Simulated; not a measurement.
Theory: DFT PBE, scalar-relativistic, plane waves, PAW. All cells share a 420 eV cutoff and Γ-centred k meshes spaced about 0.3 Å⁻¹ or finer (0.25 for metals, 2π included). Collinear spin where magnetic atoms keep a moment.

Temperature and zero-point effects are left out.

Two relaxed structures of Ti₂PdS₂:

A. (no moments) Space group P4/mmm (No. 123), tetragonal, a = 3.204 Å, c = 9.349 Å. Ti is surrounded by 4 S at 2.46 Å and 4 Pd at 2.84 Å; Pd has 2 S at 2.68 Å, 8 Ti at 2.84 Å and 4 Pd at 3.20 Å; S has 4 Ti at 2.46 Å, 1 Pd at 2.68 Å and 4 S at 3.20 Å.

B. (no moments) Space group P4/mbm (No. 127), tetragonal, a = 6.844 Å, c = 3.113 Å. Ti is surrounded by 6 S at 2.53–2.55 Å, 1 Ti at 2.84 Å, 4 Pd at 3.05 Å and 2 Ti at 3.11 Å; Pd has 4 S at 2.61 Å, 8 Ti at 3.05 Å and 2 Pd at 3.11 Å; around S lie 6 Ti at 2.53–2.55 Å, 2 Pd at 2.61 Å, 1 S at 2.86 Å and 2 S at 3.11 Å.

Problem. Which would you expect to be lower, and how large is the difference?

Solution. A is lower, by 15 meV/atom. A has space group P4/mmm (No. 123), 19.2 Å³/atom and no gap on its mesh; B has space group P4/mbm (No. 127), 14.6 Å³/atom and no gap. Counting S atoms around Pd and Ti (those within 1.25 times the shortest such distance or 1.15 times the sum of covalent radii), A has Ti 4, Pd 2 and B has Ti 6, Pd 4. Both come from trial cells of a structure search, whose lowest cell (I4/mmm, 15.5 Å³/atom) lies 31 meV/atom below the lower of the two.

For metals, differences of a few meV/atom aren't resolved. Weakly bound directions are ill-defined at this level, which has no dispersion term (P4/mmm), and this can change margins and order among such cells. Trial moments fell under 0.15 μB along the way in P4/mmm and P4/mbm; another start might hold them. With atoms moved at random, A ended within 5 meV/atom of its own energy, in a cell of lower symmetry. Other cells relaxed within their symmetry can be saddle points. Some candidate types were left out of the draw beforehand, so a known form may be missing.

Cost: 5 of the runs behind this (PBE cell relaxation; inputs of 5 to 10 atoms) needed 1.9 to 3 min of wall time each (median 2.2 min), on one thread of Intel Xeon Platinum 8488C (Sapphire Rapids). Launch command: `dft run input.yaml --threads 1 --pin off --max-ram 2560MiB --backend cpu --events-out ev --progress --plain --runs-dir out`. The hosts were shared, so the times are rough. The program was a development build.
